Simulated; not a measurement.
Simulated. Plane-wave DFT: an element X is put into a periodic supercell of the crystal below and the atoms relax. X is one of the candidates, and is told by the neutral defect's formation energy over the elements (uncorrected), its moments where the run had spin, and its relaxed neighbours, eight at most.

```
cell
1.0
     0.0000    2.9931    2.9931
     2.9931    0.0000    2.9931
     2.9931    2.9931    0.0000
Eu S
1 1
Direct
  0.5000 0.5000 0.5000
  0.0000 0.0000 0.0000
```

- host atoms in supercell: 16
- functional: PBE
- wave cutoff: 420 eV
- k mesh: 2, 2, 2
- k shift: 0, 0, 0 mesh steps
- gaussian smearing: 0.02 eV
- start displacement: 0 angstrom
- electrons started on: no chosen atoms
- candidate elements: O, Ca, Mn, Fe, Se, In
- found formation energy: 0.298 eV
- found moment change of cell: 0 muB
- found absolute moment of cell: 57.03 muB
- found largest move from host sites: 0.036 angstrom
- found added atom moment: 0.06 muB

| supercell vector | supercell times a (host cell vectors) | supercell times b (host cell vectors) | supercell times c (host cell vectors) |
| --- | --- | --- | --- |
| A | 0 | -2 | 2 |
| B | 0 | -2 | 0 |
| C | 2 | -2 | 0 |

```csv
hubbard element,hubbard shell,hubbard u eff (eV)
Eu,f,6
```

```tsv
change element	change kind	change place a (host cell vectors)	change place b (host cell vectors)	change place c (host cell vectors)
X	on S	1	-2	1
```

```json
{"found neighbour element": "Eu", "found neighbour distance (angstrom)": "3.029"}
{"found neighbour element": "Eu", "found neighbour distance (angstrom)": "3.029"}
{"found neighbour element": "Eu", "found neighbour distance (angstrom)": "3.029"}
{"found neighbour element": "Eu", "found neighbour distance (angstrom)": "3.029"}
{"found neighbour element": "Eu", "found neighbour distance (angstrom)": "3.029"}
{"found neighbour element": "Eu", "found neighbour distance (angstrom)": "3.029"}
```

Which element is X?

Se.

Caveats: the atoms kept the symmetry of the start, so a distorted state could lie lower; open f or d shells may hold a state above the lowest; the supercell is small.

Time and hardware: 4 timed runs behind this (inputs of 2 to 16 atoms) took 1 to 14 s of wall time each, on 8 threads of Intel Xeon 6975P-C (Granite Rapids). Among them: PBE+U cell relaxation (2 atoms), 2 s; PBE+U single point (16 atoms), 4.1 s; PBE+U relaxation (16 atoms), 14 s. Launch command: `dft run input.yaml --threads 8 --pin off --max-ram 14336MiB --backend cpu --events-out ev --progress --plain --runs-dir out`. This isn't a like-for-like benchmark. The machines were shared, and the program was a development build.
